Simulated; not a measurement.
This is a relaxation of cell and atoms with the program on a free-standing Janus 1T monolayer of HfOS; the level of theory is r2SCAN. It starts from the PBE minimum.

```yaml
crystal:
  lattice:
    - [3.4162389702, 0.0, 0.0]
    - [-1.7081194851, 2.9585497336, 0.0]
    - [0.0, 0.0, 29.8531385176]
  atoms:
    - { symbol: Hf, position: [0.0, 0.0, 0.3097194961] }
    - { symbol: O, position: [0.3333333333, 0.6666666667, 0.3380926513] }
    - { symbol: S, position: [0.6666666667, 0.3333333333, 0.2566153714] }
  periodic: [true, true, false]
kpoints:
  mp_grid: { grid: [12, 12, 1] }
hamiltonian:
  xc: r2scan
scf:
  occupations: { method: fermi_dirac, width: 0.02 }
relax:
  f_tol: 0.005
  cell: {}
```

The trajectory has 5 recorded frames, each with fractional positions and then forces in eV/Å along x, y and z. Some frames, the last among them, repeat a geometry solved again on a basis re-selected at its cell; pressure is positive in compression.

Step 1: energy 0.0 meV/atom from step 1, largest force component 0.302 eV/Å; a = 3.416 Å, b = 3.416 Å, c = 29.853 Å, α = 90.00°, β = 90.00°, γ = 120.00°
```
Hf 0.0000 0.0000 0.3097     0.000   0.000  -0.076
O  0.3333 0.6667 0.3381     0.000   0.000  -0.226
S  0.6667 0.3333 0.2566     0.000   0.000   0.302
```

Step 2: energy -0.5 meV/atom from step 1, largest force component 0.345 eV/Å; a = 3.409 Å, b = 3.409 Å, c = 29.853 Å, α = 90.00°, β = 90.00°, γ = 120.00°
```
Hf 0.0000 0.0000 0.3095     0.000   0.000   0.190
O  0.3333 0.6667 0.3372     0.000   0.000   0.154
S  0.6667 0.3333 0.2577     0.000   0.000  -0.345
```

Step 3: energy -2.1 meV/atom from step 1, largest force component 0.015 eV/Å; a = 3.404 Å, b = 3.404 Å, c = 29.853 Å, α = 90.00°, β = 90.00°, γ = 120.00°
```
Hf 0.0000 0.0000 0.3097     0.000   0.000   0.015
O  0.3333 0.6667 0.3377     0.000   0.000  -0.012
S  0.6667 0.3333 0.2570     0.000   0.000  -0.003
```

Step 4: energy -2.1 meV/atom from step 1, largest force component 0.002 eV/Å; a = 3.403 Å, b = 3.403 Å, c = 29.853 Å, α = 90.00°, β = 90.00°, γ = 120.00°
```
Hf 0.0000 0.0000 0.3097     0.000   0.000   0.002
O  0.3333 0.6667 0.3377     0.000   0.000  -0.002
S  0.6667 0.3333 0.2570     0.000   0.000  -0.001
```

Step 5: energy -2.0 meV/atom from step 1, largest force component 0.002 eV/Å; a = 3.403 Å, b = 3.403 Å, c = 29.853 Å, α = 90.00°, β = 90.00°, γ = 120.00°
```
Hf 0.0000 0.0000 0.3097     0.000   0.000   0.002
O  0.3333 0.6667 0.3377     0.000   0.000  -0.002
S  0.6667 0.3333 0.2570     0.000   0.000  -0.001
```

In 4 steps the area changed by -0.8 %; between the first SCF and the last, each on a basis chosen for its cell, the energy fell by 2.0 meV an atom. Final cell: the sheet's in-plane cell has a = 3.403 Å, b = 3.403 Å (γ = 120.0°), and its outermost atoms lie 2.41 Å apart along the normal. Hf has 3 O at 2.14 Å and 3 S at 2.52 Å; O has 3 Hf at 2.14 Å; S has 3 Hf at 2.52 Å.

Command: `dft run input.yaml --threads 4 --pin off --max-ram 5529MiB --backend cpu --events-out ev --progress --plain --runs-dir out`.

**Question.** What wall time did it need on 4 threads of Arm Neoverse V1 (shared host), and how much host memory at the peak?

**Answer.** About 39 s, with a peak of 1.1 GiB.

Values at 0 K without nuclear motion; spin polarisation is off, and the phase may be a hypothetical one.
